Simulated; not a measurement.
**LaBi (rocksalt): zero-pressure volume and bulk modulus with r²SCAN + D3(BJ)-ATM**

One table from this session's results is given with a row withheld; the runs are named, their logs left out.

Computed with an electronic-structure code (DFT r²SCAN + D3(BJ)-ATM, scalar-relativistic, plane waves, PAW, unless a step's input says otherwise).

1 further run of the same task is left out (it didn't finish).

**The system as given**

Symmetry: Fm-3m, No. 225, cubic system. The conventional cell has a = 6.565 Å, b = 6.565 Å, c = 6.565 Å, α = 90.00°, β = 90.00°, γ = 90.00°. La (site symmetry m-3m) is surrounded by 6 Bi at 3.28 Å. Bi (site symmetry m-3m) has 6 La at 3.28 Å as nearest neighbours.

Coordinates:

```xyz
2
Lattice="0.0000 3.2825 3.2825 3.2825 0.0000 3.2825 3.2825 3.2825 0.0000" Properties=species:S:1:pos:R:3 pbc="T T T"
La    3.2825    3.2825    3.2825
Bi    0.0000    0.0000    0.0000
```

An earlier run on this cell at PBE gave 2.24 GPa at 35.368 Å³/atom (8×8×8 mesh), no gap.

Set-up of the first run:

input.yaml reads:

```yaml
crystal:
  lattice:
    - [0.0, 3.2824999531, 3.2824999531]
    - [3.2824999531, 0.0, 3.2824999531]
    - [3.2824999531, 3.2824999531, 0.0]
  atoms:
    - { symbol: La, position: [0.5, 0.5, 0.5] }
    - { symbol: Bi, position: [0.0, 0.0, 0.0] }
basis:
  ecutwfc: 500
  ecutrho_ratio: 4
kpoints:
  mp_grid: { grid: [8, 8, 8] }
hamiltonian:
  xc: r2scan
  dispersion: d3bjatm
scf:
  occupations: { method: gaussian, width: 0.05 }
output:
  forces: true
  stress: true
  eigenvalues: true
```

Command:

```console
> dft run input.yaml --threads 4 --pin off --max-ram 6144MiB --backend cpu --events-out ev --progress --plain --runs-dir out
```

Among the steps run: At the given cell; Stepping to 35.774 Å³/atom; Stepping to 36.469 Å³/atom; Volume × 0.98 of the new zero; Volume × 1.02 of the new zero; Volume × 0.96 of the new zero; Volume × 1.04 of the new zero.

One table of the session follows, with a row left open; its other results are not shown here.

It belongs to the step «Energy and pressure against volume». 

```
volume (Å³/atom)  energy (meV/atom)  pressure (GPa)
          35.011              10.26            2.34
          35.740                  ?               ?
          36.469               0.00           -0.01
          37.199               2.36           -1.01
          37.928               9.06           -1.91
```

Q: Estimate the row for volume (Å³/atom) = 35.740 from the others.

Worked estimate for «energy (meV/atom)». A straight line through the neighbours (35.011, 10.26) and (36.469, 0.00) gives 10.26 + (0.00 − 10.26) × (35.740 − 35.011) / (36.469 − 35.011) = 5.13; a parabola fitted to 3 rows on both sides gives 2.64.

The run gave: energy (meV/atom): 2.46; pressure (GPa): 1.11. In «energy (meV/atom)» the line misses by +2.67 and the parabola by +0.18.

Cost: 8 of the runs behind this (inputs of 2 atoms) needed 0.67 to 1.9 s of wall time each (median 1.8 s), on 4 threads of Arm Neoverse V2. Of these: PBE single point, 0.67 s. The hosts were shared, so the times are rough. The program was a development build.
